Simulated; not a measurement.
## Calculated with an electronic-structure code: NaYbSe$_{2}$, single run

The command:

```bash
dft run input.yaml --threads 1 --pin off --max-ram 2560MiB --backend cpu --events-out ev --progress --plain --runs-dir out
```

Input:

```yaml
crystal:
  lattice:
    - [1.944584, 3.368119, 0.0]
    - [-1.944584, 3.368119, 0.0]
    - [-1.944584, 1.122703, 7.157423]
  atoms:
    - { symbol: Na, position: [0.5, 0.0, 0.5] }
    - { symbol: Yb, position: [0.0, 0.0, 0.0] }
    - { symbol: Se, position: [0.2653, 0.4694, 0.7959] }
    - { symbol: Se, position: [0.7347, 0.5306, 0.2041] }
  symmetry: { detect: false }
kpoints:
  mp_grid: { grid: [6, 6, 6], shift: [0, 0, 0] }
magnetization:
  spin_polarized: false
scf:
  occupations: { method: fermi_dirac }
  algorithm: density_mixing
hamiltonian:
  pseudopotentials: { kind: paw }
  xc: r2scan
basis:
  ecutwfc: 500
output:
  forces: true
  stress: true
  eigenvalues: true
```

Origin of the cell: a known structure type with other elements, at an estimated volume, so it need not be a known compound.

The smearing width isn't typed, so it takes its default of 0.1 eV.

Output (shortened):

```
SCF iter   1: F=—  HF=-26257.120634 eV  Δρ=1.59e-2  dr2=2.01e-1  dr2_τ=6.28e-2
SCF iter   2: F=—  HF=-26257.469167 eV  Δρ=4.43e-2  dr2=1.69e0  dr2_τ=4.73e-3  defer=164  recentre
SCF iter   3: F=—  HF=-26257.160160 eV  Δρ=4.92e-3  dr2=2.82e-2  dr2_τ=5.34e-4  defer=144
SCF iter   4: F=—  HF=-26257.171908 eV  Δρ=1.11e-2  dr2=1.02e-1  dr2_τ=3.73e-4  defer=152  recentre
SCF iter   5: F=—  HF=-26257.159683 eV  Δρ=1.44e-3  dr2=2.10e-3  dr2_τ=8.20e-5  defer=155
SCF iter   6: F=—  HF=-26257.159436 eV  Δρ=1.10e-3  dr2=1.12e-3  dr2_τ=5.48e-6  defer=144
SCF iter   7: F=—  HF=-26257.159538 eV  Δρ=1.38e-3  dr2=1.70e-3  dr2_τ=3.68e-6  defer=144
SCF iter   8: F=—  HF=-26257.159433 eV  Δρ=8.11e-4  dr2=6.29e-4  dr2_τ=1.51e-6  defer=144
SCF iter   9: F=—  HF=-26257.159387 eV  Δρ=3.18e-4  dr2=1.15e-4  dr2_τ=3.24e-7  defer=144
SCF iter  10: F=—  HF=-26257.159380 eV  Δρ=3.48e-5  dr2=1.15e-6  dr2_τ=4.95e-8  defer=144
SCF iter  11: F=—  HF=-26257.159380 eV  Δρ=4.00e-5  dr2=2.42e-6  dr2_τ=3.87e-8  defer=144
SCF iter  12: F=—  HF=-26257.159380 eV  Δρ=2.78e-5  dr2=5.72e-7  dr2_τ=1.47e-9  defer=144
SCF iter  13: F=-26257.159379 eV  HF=-26257.159380 eV  Δρ=1.04e-5  dr2=9.28e-8  dr2_τ=9.32e-10
SCF 1 converged in 13 iterations: F = -26257.159379 eV  dr2 = 9.28e-8
SCF converged after 13 iterations
Free energy (F): -26257.159379 eV
Harris-Foulkes:  -26257.159380 eV  (|F-HF|=1.44e-7)
Internal energy: -26257.000572 eV  (E = F + TS)
E sigma→0 (E₀):  -26257.079976 eV
Entropy (-TS):   -0.158807 eV (-39.702 meV/atom)
Fermi energy:    8.484094 eV
--- Per-component energies (eV) ---
  E_band       = -977.900568
  E_kinetic    = 735.246309
  E_local      = -13655.786781  (includes V_loc(G=0)·N_el)
  E_nonlocal   = -559.631577
  E_hartree    = 6237.380459
  E_xc         = -405.061377
  E_vxc        = -510.868136  (∫ρ·V_xc dr)
  E_paw        = -11464.178324  (= ΣΔE_a)
  E_vpaw       = 508.505163  (= ΣTr[D̂ρ^β])
  E_aug_tail   = -0.000418  (compensation charges beyond the density's cutoff)
  E_vtau       = 29.903895  (kinetic-family band-sum trace: ∫τ·v_τ [+ j·A + Jᵃ·Aᵃ] dr)
  E_ewald      = -7142.262261
  E_core_change = -2.706601  (= ΣΔE_core)
  E_smearing   = -0.158807  (= −TS)
  Σ components = -26257.159379   (vs F -26257.159379, Δ=0.00e0)
--- Forces (eV/Å), atoms counted from 1 ---
  atom   1  Na     0.000000    -0.000000    -0.000000
  atom   2  Yb     0.000000     0.000000     0.000000
  atom   3  Se     0.000009    -0.000006    -1.877747
  atom   4  Se    -0.000009     0.000006     1.877747
  max |Σ_I F_I| component: 6.21e-8 eV/Å
--- Stress (GPa, compression-positive) ---
        9.647054      -0.000037      -0.000055
       -0.000037       9.647002       0.000038
       -0.000053       0.000037       5.608621
  P = ⅓ Tr σ = 8.3009 GPa (83.009 kbar)
```

Caveats: f shells without a U or exact exchange are poorly placed; no spin polarisation, so a magnetic state may lie lower; no spin-orbit coupling, though heavy elements are present; the k mesh is coarse if the cell is a metal.

It ran for 52 s on 1 thread of Intel(R) Xeon(R) 6975P-C (Granite Rapids), on a shared host, peak memory 0.81 GiB, from the program's own first density.
